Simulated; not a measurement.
Level of theory: DFT PBE, scalar-relativistic, plane waves, PAW. Settings: cutoff 420 eV, Γ-centred meshes spaced at most about 0.3 Å⁻¹, and about 0.25 Å⁻¹ or finer for metals (2π included), Gaussian smearing. No spin polarisation.

Each guess is relaxed in cell and atoms at zero pressure, on a coarse mesh first where it starts far from rest and then on a converged one. The steps can't lower the symmetry of the start, but it can rise. Energies are static (0 K, no zero-point motion).

Two unrelaxed guesses for Lu₃F₂:

Guess 1.

```xyz
5
Lattice="4.5492 0.0000 0.0000 0.0000 4.5492 0.0000 0.0000 0.0000 4.5492" Properties=species:S:1:pos:R:3 pbc="T T T"
Lu    2.2746    0.0000    0.0000
Lu    0.0000    2.2746    0.0000
Lu    0.0000    0.0000    2.2746
F     0.0000    0.0000    0.0000
F     2.2746    2.2746    2.2746
```

Guess 2.

```xyz
5
Lattice="3.4827 0.0000 0.0000 0.0000 3.4827 0.0000 0.0000 0.0000 7.1189" Properties=species:S:1:pos:R:3 pbc="T T T"
Lu    0.0000    1.7414    2.6002
Lu    1.7414    0.0000    4.5187
Lu    1.7414    1.7414    0.0000
F     1.7414    0.0000    1.8663
F     0.0000    1.7414    5.2526
```

Task: Where do they end, and which end is lower?

Result: Guess 2 ends lower, by 0.72 eV/atom. Guess 1: Pm-3m at 18.8 Å³/atom → Pm-3m at 23.0 Å³/atom; Guess 2: P-4m2 at 17.3 Å³/atom → P-4m2 at 20.3 Å³/atom. Counting F atoms around Lu (those within 1.25 times the shortest such distance or 1.15 times the sum of covalent radii; the shortest distance is added where it is long for a bond; a slash parts the counts of unlike sites), the end of guess 1 has Lu 2 and the end of guess 2 has Lu 4/4 from 2.9 Å. End of guess 1. Conventional cell: a = 4.861 Å. Lu has 2 F at 2.43 Å, 4 F at 3.44 Å and 8 Lu at 3.44 Å; around F on its first site lie 6 Lu at 2.43 Å; F on its second site is surrounded by 12 Lu at 3.44 Å (long contacts). End of guess 2. Conventional cell: a = 3.344 Å, c = 9.079 Å. Lu on a site of symmetry 2mm has 4 F at 2.52 Å, 10 Lu at 3.34–3.67 Å and 1 F at 3.41 Å; Lu on a site of symmetry -4m2 has 4 F at 2.93 Å, 4 Lu at 3.34 Å and 4 Lu at 3.67 Å; F has 4 Lu at 2.52 Å and 2 Lu at 2.93 Å.

Ends held by symmetry can be saddle points. Neither end is the lowest form computed: that has space group P-6m2 (No. 187) and lies 5 meV/atom below the better end. In P-4m2, Pm-3m an odd number of electrons in the primitive cell allows no gap without spin; a larger cell or a magnetic state could open one. Some structure types and database cells were kept out of the candidates from the start, so a known form may be missing.
